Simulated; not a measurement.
## Structure optimisation: iron, diamond

Computed with DFT, RPBE, plane waves (420 eV) with PAW, scalar-relativistic. The PAW files were generated under PBE, with cores re-solved for the functional.

k-point mesh 11×11×11, Fermi-Dirac smearing 0.05 eV, starting moments 2.50 ×2 μB. Cell and atoms relax.

Starting structure:

```yaml
crystal:
  lattice:
    - [0.00000, 2.51451, 2.51451]
    - [2.51451, 0.00000, 2.51451]
    - [2.51451, 2.51451, 0.00000]
  atoms:
    - { symbol: Fe, position: [0.12500, 0.12500, 0.12500] }
    - { symbol: Fe, position: [0.87500, 0.87500, 0.87500] }
```

Problem. The pressure at the start is -8.5 GPa. By how much does the volume change?

Solution. From 15.90 to 14.83 Å³ per atom, -6.7 %. The final cell has a = 4.914 Å.

Problem. How much energy does the relaxation gain?

Solution. 30.0 meV per atom.

Path of the relaxation (the plane waves are chosen anew near the end, which can shift the energy a little):

```
step  E − E(final) (meV/atom)  V (Å³/atom)  P (GPa)  max force (eV/Å)
   0                    29.97       15.899    -8.48             0.000
   1                     5.07       15.270    -3.88             0.000
   2                    -0.51       14.777     0.56             0.000
   3                    -0.58       14.834     0.00             0.000
   4                     0.00       14.834     0.02             0.000
```

Problem. Which magnetic state does it end in?

Solution. non-magnetic.

The RPBE relaxation behind this (2 atoms in its input) took 18 s on 2 threads (processor not recorded). The program was a development build.
